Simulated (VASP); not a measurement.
Runs of VASP 6.6.1 on PtSe2. The cell holds a slab with vacuum, 3 atoms: a = 3.586 Å, b = 3.586 Å, c = 21.115 Å, α = 90.00°, β = 90.00°, γ = 120.00°. The cell was built by a generator and needn't be a form met in nature.

| level | potentials or basis | spin | k mesh | grid for exact exchange (PRECFOCK) | exchange at q = 0 | screening parameter | largest force (eV/Å) | work function (eV) |
| --- | --- | --- | --- | --- | --- | --- | --- | --- |
| PBE0 | VASP PAW PBE potentials, release 64 (Pt, Se) | off | 9 × 9 × 1 | Fast | truncated | - | 0.46 | 4.78 |
| HSE06 | VASP PAW PBE potentials, release 64 (Pt, Se) | off | 9 × 9 × 1 | Fast | - | 0.2 1/A | 0.52 | (b) |
| LDA | VASP PAW LDA potentials, release 64 (Pt, Se) | off | 12 × 12 × 1 | - | - | - | (a) | 5.02 |
| r2SCAN | VASP PAW PBE potentials, release 64 (Pt, Se) | off | 12 × 12 × 1 | - | - | - | 0.11 | 4.83 |
| PBE+D3(BJ) | VASP PAW PBE potentials, release 64 (Pt, Se) | off | 9 × 9 × 1 | - | - | - | 0.08 | 4.76 |
| PBE+D3(BJ) | VASP PAW PBE potentials, release 64 (Pt, Se) | SOC, no magnetisation | 12 × 12 × 1 | - | - | - | 0.08 | 4.67 |
| PBE+D3(BJ) | VASP PAW PBE potentials, release 64 (Pt, Se) | off | 12 × 12 × 1 | - | - | - | - | 4.71 |

Alike in all rows: task band structure; cell as given; cutoff (eV) 520; smearing gaussian 0.03 eV.

Problem. Fill in the values left out.

Solution. (a) 0.59; (b) 4.74.

Caveats: the PAW data sets were made with another functional, which shifts forces and pressure a little (some runs).

Not every run made on this cell is shown here.

Timing: 7 timed runs behind this (inputs of 3 atoms) took 34 s to 21 min of wall time each (median 9.8 min), on 1 to 4 MPI ranks of AMD EPYC 7R43 (Zen 3) or Intel Xeon Platinum 8488C (Sapphire Rapids). For example: PBE+D3(BJ) band structure (2 runs), 34 s to 3 min each on 1 to 4 MPI ranks; PBE+D3(BJ) band structure with spin-orbit coupling, 21 min on one MPI rank. The times give a sense of scale, and aren't a controlled comparison. The hosts were shared with other jobs.
